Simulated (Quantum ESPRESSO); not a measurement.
Set up this calculation in Quantum ESPRESSO 7.5, as the native input.

```yaml
Task: band structure
Functional: BEEF-vdW
Potentials_or_basis: GBRV 1.5 PBEsol
Cutoff: 612 eV
Density_cutoff: 4898 eV
k_mesh: 8 × 8 × 8
Occupations: cold, width 0.136 eV
Spin: no spin polarisation
Mixing_beta: 0.5
Most_SCF_iterations: 120
SCF_threshold: 4e-10 Ry
```

The system is YI.

```
CELL_PARAMETERS angstrom
0.00000 3.03739 3.03739
3.03739 0.00000 3.03739
3.03739 3.03739 0.00000
ATOMIC_POSITIONS crystal
Y 0.00000 0.00000 0.00000
I 0.50000 0.50000 0.50000
```

The cell was built by a generator and needn't be a form met in nature.

These files were run (other wordings do the same):

pw.in

```
&CONTROL
  calculation = 'scf'
  prefix = 'pwscf'
  outdir = './tmp'
  pseudo_dir = './pseudo'
  tprnfor = .true.
  tstress = .true.
  disk_io = 'low'
/
&SYSTEM
  ibrav = 0
  nat = 2
  ntyp = 2
  ecutwfc = 45
  ecutrho = 360
  nbnd = 15
  input_dft = 'beef-vdw'
  occupations = 'smearing'
  smearing = 'mv'
  degauss = 0.00999582
/
&ELECTRONS
  conv_thr = 4d-10
  electron_maxstep = 120
  mixing_beta = 0.5
/
ATOMIC_SPECIES
Y     88.9058 y_pbesol_v1.4.uspp.F.UPF
I    126.9045 i_pbesol_v1.uspp.F.UPF
CELL_PARAMETERS angstrom
   0.0000000000    3.0373902900    3.0373902900
   3.0373902900    0.0000000000    3.0373902900
   3.0373902900    3.0373902900    0.0000000000
ATOMIC_POSITIONS crystal
Y      0.0000000000    0.0000000000    0.0000000000
I      0.5000000000    0.5000000000    0.5000000000
K_POINTS automatic
8 8 8 0 0 0
```

bands.in

```
&CONTROL
  calculation = 'bands'
  prefix = 'pwscf'
  outdir = './tmp'
  pseudo_dir = './pseudo'
  disk_io = 'low'
  verbosity = 'high'
/
&SYSTEM
  ibrav = 0
  nat = 2
  ntyp = 2
  ecutwfc = 45
  ecutrho = 360
  nbnd = 15
  input_dft = 'beef-vdw'
  occupations = 'smearing'
  smearing = 'mv'
  degauss = 0.00999582
/
&ELECTRONS
  conv_thr = 1d-08
  electron_maxstep = 120
  mixing_beta = 0.5
  diago_full_acc = .true.
/
ATOMIC_SPECIES
Y     88.9058 y_pbesol_v1.4.uspp.F.UPF
I    126.9045 i_pbesol_v1.uspp.F.UPF
CELL_PARAMETERS angstrom
   0.0000000000    3.0373902900    3.0373902900
   3.0373902900    0.0000000000    3.0373902900
   3.0373902900    3.0373902900    0.0000000000
ATOMIC_POSITIONS crystal
Y      0.0000000000    0.0000000000    0.0000000000
I      0.5000000000    0.5000000000    0.5000000000
K_POINTS crystal
60
 0.0000000000  0.0000000000  0.0000000000 1
 0.0625000000  0.0000000000  0.0625000000 1
 0.1250000000  0.0000000000  0.1250000000 1
 0.1875000000  0.0000000000  0.1875000000 1
 0.2500000000  0.0000000000  0.2500000000 1
 0.3125000000  0.0000000000  0.3125000000 1
 0.3750000000  0.0000000000  0.3750000000 1
 0.4375000000  0.0000000000  0.4375000000 1
 0.5000000000  0.0000000000  0.5000000000 1
 0.5000000000  0.0625000000  0.5625000000 1
 0.5000000000  0.1250000000  0.6250000000 1
 0.5000000000  0.1875000000  0.6875000000 1
 0.5000000000  0.2500000000  0.7500000000 1
 0.4375000000  0.3125000000  0.7500000000 1
 0.3750000000  0.3750000000  0.7500000000 1
 0.3375000000  0.3375000000  0.6750000000 1
 0.3000000000  0.3000000000  0.6000000000 1
 0.2625000000  0.2625000000  0.5250000000 1
 0.2250000000  0.2250000000  0.4500000000 1
 0.1875000000  0.1875000000  0.3750000000 1
 0.1500000000  0.1500000000  0.3000000000 1
 0.1125000000  0.1125000000  0.2250000000 1
 0.0750000000  0.0750000000  0.1500000000 1
 0.0375000000  0.0375000000  0.0750000000 1
 0.0000000000  0.0000000000  0.0000000000 1
 0.0625000000  0.0625000000  0.0625000000 1
 0.1250000000  0.1250000000  0.1250000000 1
 0.1875000000  0.1875000000  0.1875000000 1
 0.2500000000  0.2500000000  0.2500000000 1
 0.3125000000  0.3125000000  0.3125000000 1
 0.3750000000  0.3750000000  0.3750000000 1
 0.4375000000  0.4375000000  0.4375000000 1
 0.5000000000  0.5000000000  0.5000000000 1
 0.5250000000  0.4500000000  0.5250000000 1
 0.5500000000  0.4000000000  0.5500000000 1
 0.5750000000  0.3500000000  0.5750000000 1
 0.6000000000  0.3000000000  0.6000000000 1
 0.6250000000  0.2500000000  0.6250000000 1
 0.5833333333  0.2500000000  0.6666666667 1
 0.5416666667  0.2500000000  0.7083333333 1
 0.5000000000  0.2500000000  0.7500000000 1
 0.5000000000  0.2857142857  0.7142857143 1
 0.5000000000  0.3214285714  0.6785714286 1
 0.5000000000  0.3571428571  0.6428571429 1
 0.5000000000  0.3928571429  0.6071428571 1
 0.5000000000  0.4285714286  0.5714285714 1
 0.5000000000  0.4642857143  0.5357142857 1
 0.5000000000  0.5000000000  0.5000000000 1
 0.4821428571  0.4821428571  0.5357142857 1
 0.4642857143  0.4642857143  0.5714285714 1
 0.4464285714  0.4464285714  0.6071428571 1
 0.4285714286  0.4285714286  0.6428571429 1
 0.4107142857  0.4107142857  0.6785714286 1
 0.3928571429  0.3928571429  0.7142857143 1
 0.3750000000  0.3750000000  0.7500000000 1
 0.6250000000  0.2500000000  0.6250000000 1
 0.5937500000  0.1875000000  0.5937500000 1
 0.5625000000  0.1250000000  0.5625000000 1
 0.5312500000  0.0625000000  0.5312500000 1
 0.5000000000  0.0000000000  0.5000000000 1
```

Potentials or basis: GBRV 1.5 PBEsol.

Run with:

```sh
$ OMP_NUM_THREADS=1 pw.x -in pw.in > pw.out
$ OMP_NUM_THREADS=1 pw.x -in bands.in > bands.out
```

Results of the run:

```yaml
Pressure: 4.2 GPa
Band_gap_on_the_k_mesh: none (metal or under the smearing width)
```

Caveat: the potentials were made for another functional, which shifts forces and pressure; some levels on the path didn't converge; spin-orbit coupling is left out, which moves the levels of the heavy elements.

It took 3.1 min on 1 thread of Intel(R) Xeon(R) Platinum 8375C CPU @ 2.90GHz (Ice Lake) (shared host), peak memory 0.21 GiB.
